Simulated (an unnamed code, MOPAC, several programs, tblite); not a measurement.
KLaSe₂ (ordering on rocksalt) from semi-empirical methods to plane-wave DFT

An ordered 4-atom cell of KLaSe₂ on the rocksalt lattice (R-3m), relaxed with r2SCAN in the unnamed code, was computed with several methods. It is trigonal, R-3m (No. 166); conventional cell a = 4.439 Å, c = 22.816 Å, 32.44 Å³ an atom. Around K lie 6 Se at 3.36 Å; around La lie 6 Se at 3.03 Å; around Se lie 3 La at 3.03 Å and 3 K at 3.36 Å. These are computed values for a spin-unpolarised cell that may be hypothetical; none is a measurement.

```
CELL_PARAMETERS angstrom
2.21946 1.28141 7.60529
-2.21946 1.28141 7.60529
0.00000 -2.56282 7.60529
ATOMIC_POSITIONS crystal
K 0.00000 0.00000 0.00000
La 0.50000 0.50000 0.50000
Se 0.23788 0.23788 0.23788
Se 0.76212 0.76212 0.76212
```

Gaps and times are for a single point on this cell; volume and bulk modulus come from each method's own relaxation or energy curve at fixed shape, which is too stiff where a cell has free coordinates or axes. Times are rough, from shared hosts (Arm Neoverse V2), and each method has its own mesh and cell size. A double dagger marks a value from a curve with shape and coordinates held. PM7 (MOPAC) and PM6 (MOPAC): levels, charges or heat of formation failed a check of plausibility, so no values are given. PM6 (MOPAC), PM7 (MOPAC), GFN2-xTB (tblite) treat a cluster of cells at its zone centre, which samples few k points: where these miss a band edge, the gap comes out too large for that reason alone. Gaps from k meshes are read at a limited set of points (mesh, symmetry points, PBE's band edges), so each method's own least gap may be somewhat smaller. xTB and the PM methods were fitted mostly to molecules, and can miss a solid's gap by electronvolts. d marks a direct gap, i an indirect one (no mark: not told apart), a dash a value that wasn't computed or didn't pass its checks.

| method | kind | gap (eV) | own volume (Å³/atom) | bulk modulus (GPa) | atoms computed | processor time |
| --- | --- | --- | --- | --- | --- | --- |
| light PBE (260 eV and a coarse mesh) | light plane-wave | 2.28 i | – | – | 4 | 2.5 s |
| PBE | semilocal | 2.29 i | 32.87 | 41‡ | 4 | 10 s |
| r2SCAN | semilocal | 2.66 i | 32.44 | 44‡ | 4 | 22 s |
| GFN2-xTB (tblite) | tight binding | 1.02 | – | – | 108 | – |
| PM7 (MOPAC) | semi-empirical | – | – | – | 108 | – |
| PM6 (MOPAC) | semi-empirical | – | – | – | 108 | – |

Against r2SCAN (2.66 eV) and with closed or daggered gaps left aside, the nearest gap at the points sampled is that of PBE (-0.37 eV) and the farthest that of GFN2-xTB (tblite) (-1.64 eV). r2SCAN is only a yardstick of convenience: semilocal gaps usually lie below measured ones, which GLLB-SC and hybrids aim to mend.

Runs without a result: GFN1-xTB (tblite) (single point), GLLB-SC (GPAW) (single point), PBE/single zeta (GPAW) (single point).

Spin-orbit coupling is left out.
